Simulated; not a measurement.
The cell is CdBr₂ built on the fluorite prototype; cell and atoms were relaxed with r2SCAN. Around Cd lie 8 Br at 3.01 Å; around Br lie 4 Cd at 3.01 Å.

Space group Fm-3m (No. 225). a = 6.941 Å, b = 6.941 Å, c = 6.941 Å, α = 90.00°, β = 90.00°, γ = 90.00°
```csv
atom,site,symmetry,x,y,z
Cd,4a,m-3m,0.0000,0.0000,0.0000
Br,8c,-43m,0.2500,0.7500,0.7500
```

5 runs of a plane-wave code on this cell differ in the functional (and in the settings that go with it). Levels are in eV from each run's valence top; v1 is the last filled band, c1 the first empty one.

Run A, mean stress -0.7 GPa (compression positive):
```
point     v5     v3     v1    c1    c2     c3
    Γ  -2.42  -0.99  -0.99  2.47  6.81   6.81
    X  -3.80  -0.19   0.00  3.93  7.49  10.03
    U  -3.57  -1.04  -0.07  4.54  8.74   8.97
    L  -2.56  -2.42  -1.75  5.21  8.99   9.23
```

Run B, mean stress -3.3 GPa (compression positive):
```
point     v5     v3     v1    c1    c2    c3
    Γ  -2.14  -0.93  -0.93  0.00  4.51  4.51
    X  -3.50  -0.16   0.00  1.66  4.91  7.63
    U  -3.31  -1.01  -0.06  2.19  6.12  6.66
    L  -2.44  -2.25  -1.56  2.82  6.64  6.65
```

Run C, mean stress 0.0 GPa (compression positive):
```
point     v5     v3     v1    c1    c2    c3
    Γ  -2.20  -0.93  -0.93  0.93  5.24  5.24
    X  -3.50  -0.17   0.00  2.31  5.92  8.33
    U  -3.29  -0.97  -0.07  2.85  7.09  7.35
    L  -2.38  -2.23  -1.59  3.46  7.39  7.50
```

Run D, mean stress +0.1 GPa (compression positive):
```
point     v5     v3     v1    c1    c2    c3
    Γ  -2.37  -0.99  -0.99  1.41  5.76  5.76
    X  -3.74  -0.18   0.00  2.93  6.32  9.12
    U  -3.51  -1.04  -0.07  3.50  7.56  8.02
    L  -2.52  -2.39  -1.71  4.15  8.05  8.07
```

Run E, mean stress +1.2 GPa (compression positive):
```
point     v5     v3     v1    c1    c2    c3
    Γ  -2.13  -0.92  -0.92  0.31  4.72  4.72
    X  -3.45  -0.16   0.00  1.88  5.19  7.98
    U  -3.25  -0.98  -0.06  2.39  6.37  6.93
    L  -2.37  -2.21  -1.55  3.00  6.85  6.85
```

Task: Match the runs to LDA, PBE, r2SCAN, HSE06, r2SCAN0.

Result: A is r2SCAN0, B is LDA, C is r2SCAN, D is HSE06, E is PBE. In order of the gap: LDA 0, PBE 0.31, r2SCAN 0.93, HSE06 1.41, r2SCAN0 2.47 eV.

Simulation only: spin-unpolarised, and no claim that this is the phase found in nature.

Spin-orbit coupling is left out.

The program warns that its thresholds are loose for a hybrid's stress.

The meshes of the hybrids are coarse, so their gaps aren't converged to the digits shown.

Wall-clock times with 3 atoms in the input: LDA single point, 1.1 s; PBE band structure, 1.9 s; r2SCAN single point, 3.2 s; PBE relaxation, 5.2 s; r2SCAN relaxation, 7.5 s; HSE06 single point, 33 s; r2SCAN0 single point, 51 s. They ran on 2 threads of Arm Neoverse V2. Launch command: `dft run input.yaml --threads 2 --pin off --max-ram 2211MiB --backend cpu --events-out ev --progress --plain --runs-dir out`. This isn't a like-for-like benchmark. The hosts were shared with other jobs. The program was a development build.
